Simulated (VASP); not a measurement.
**KH5: relaxation of cell and atoms with PBE**

KH5:

```
K H
1.0
     0.00000    3.04322    3.04322
     3.04322    0.00000    3.04322
     3.04322    3.04322    0.00000
K H
1 5
Direct
  0.00000 0.00000 0.00000
  0.25000 0.25000 0.25000
  0.58402 0.58402 0.58402
  0.24793 0.58402 0.58402
  0.58402 0.58402 0.24793
  0.58402 0.24793 0.58402
```

The cell was built by a generator and needn't be a form met in nature.

The cell isn't the ideal one: species swapped into the HoCu5 type (F-43m, No. 216).

* Program: VASP 6.6.1
* Task: relaxation of cell and atoms
* Functional: PBE
* Potentials or basis: VASP PAW PBE potentials, release 64 (K_sv, H)
* Cutoff: 600 eV
* k mesh: 10 × 10 × 10
* Occupations: gaussian, width 0.1 eV
* Spin: no spin polarisation
* Dipole correction: no
* Further INCAR settings: ALGO = Normal; EDIFF = 1e-06; IBRION = 2; EDIFFG = -0.01; NSW = 100; ISIF = 3

```
Relaxed volume                         : 9.49 Å³/atom
Relaxed cell                           : a = 4.318 Å, b = 4.318 Å, c = 4.318 Å, α = 60.00°, β = 60.00°, γ = 60.00°
Space group after relaxing (to 0.05 Å) : F-43m (No. 216)
Energy gained by relaxing              : 0.1 meV/atom
Ionic steps                            : 8
Pressure after relaxing                : 0.0 GPa
Largest force after relaxing           : 0.006 eV/Å
Band gap on the k mesh                 : none (metal or under the smearing width)
```

Forces on the atoms (eV/Å):
```
K    0.000  0.000  0.000
H    0.000  0.000  0.000
H   -0.004 -0.004 -0.004
H   -0.004  0.004  0.004
H    0.004  0.004 -0.004
H    0.004 -0.004  0.004
```

Step by step:
```tsv
step	energy change (eV)	largest force (eV/Å)	pressure (GPa)	volume (Å³)
1	0.0000	0.0087	0.19	56.37
2	-0.0001	0.0095	0.19	56.46
3	-0.0003	0.0116	0.02	56.74
4	-0.0003	0.0123	-0.02	56.83
5	-0.0003	0.0127	-0.01	56.88
6	-0.0003	0.0136	-0.09	57.00
7	-0.0003	0.0130	-0.05	56.92
8	-0.0004	0.0064	-0.03	56.95
```

Final structure:
```xyz
6
Lattice="0.0000 3.0536 3.0536 3.0536 0.0000 3.0536 3.0536 3.0536 0.0000" Properties=species:S:1:pos:R:3 pbc="T T T"
K     0.0000    0.0000    0.0000
H     1.5268    1.5268    1.5268
H     3.5644    3.5644    3.5644
H     3.5644    2.5428    2.5428
H     2.5428    2.5428    3.5644
H     2.5428    3.5644    2.5428
```

Levels at points of the mesh, in eV from the Fermi level:
| k point | band 4 | band 5 | band 6 | band 7 | band 8 | band 9 | band 10 | band 11 |
| --- | --- | --- | --- | --- | --- | --- | --- | --- |
| (0.00, 0.00, 0.00) | -12.53 | -9.20 | -0.42 | 0.88 | 0.88 | 0.88 | 5.75 | 5.75 |
| (0.50, 0.00, 0.00) | -12.55 | -8.06 | -2.94 | 0.16 | 0.16 | 0.32 | 7.87 | 7.96 |
| (0.50, 0.50, 0.00) | -12.62 | -8.39 | -2.29 | -0.46 | 0.36 | 0.36 | 6.58 | 8.64 |

Wall time 100 s on 1 thread of AMD EPYC 9R45 (Zen 5) (shared host), peak memory 0.2 GiB.
